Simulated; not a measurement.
# HfTe2: a single-point run

Wanted: a converged single-point run for HfTe2, and a check of what comes out. The structure is shown as the input types it.

Program: an electronic-structure code. Level of theory: density functional or hybrid calculation with the settings of its input, plane waves (as first typed). These are calculated values, not measurements.

1 further run of the same task is left out (it didn't finish).

### 1 The starting structure

It takes space group P-3m1 (No. 164, trigonal). Conventional cell: a = 3.974 Å, b = 3.974 Å, c = 6.760 Å, α = 90.00°, β = 90.00°, γ = 120.00°. Hf (site symmetry -3m) has 6 Te at 2.88 Å as nearest neighbours. Around Te (site symmetry 3m) lie 3 Hf at 2.88 Å.

Structure file:

```xyz
3
Lattice="3.9743 0.0000 0.0000 -1.9872 3.4419 0.0000 0.0000 0.0000 6.7601" Properties=species:S:1:pos:R:3 pbc="T T T"
Hf    0.0000    0.0000    0.0000
Te    0.0000    2.2946    1.7447
Te    1.9872    1.1473    5.0153
```

### 2 The calculation

File input.yaml:

```yaml
crystal:
  lattice:
    - [3.9743065432, 0.0, 0.0]
    - [-1.9871532716, 3.4418504288, 0.0]
    - [0.0, 0.0, 6.7600781363]
  atoms:
    - { symbol: Hf, position: [0.0, 0.0, 0.0] }
    - { symbol: Te, position: [0.3333333333, 0.6666666667, 0.258095509] }
    - { symbol: Te, position: [0.6666666667, 0.3333333333, 0.741904491] }
kpoints:
  mp_grid: { grid: [1, 1, 1] }
hamiltonian:
  xc: pbesol
scf:
  occupations: { method: fermi_dirac, width: 0.02 }
  n_extra_bands: 4
output:
  forces: true
  stress: true
  eigenvalues: true
```

Launch:

```bash
dft run input.yaml --threads 4 --pin off --max-ram 3686MiB --backend cpu --events-out ev --progress --plain --runs-dir out
```

Q: Will this input give a usable result? If not, why, and what should change?

The program finished normally. It gives a pressure of 25 GPa and a largest force of 2.5 eV/Å, which is large; a structure far from rest gives such values too, whatever the setting.

Look at the input: kpoints.mp_grid.grid is [1, 1, 1]. One k-point can't sample the Brillouin zone of so small a cell.

To check: set kpoints.mp_grid.grid to [6, 6, 4].

Of two timed runs behind this (inputs of 3 atoms), the shorter took 1.1 s of wall time and the longer 3.2 s, on 4 threads of Arm Neoverse N1. Of these: PBEsol single point, 3.2 s. The hosts were shared with other jobs. The program was a development build.
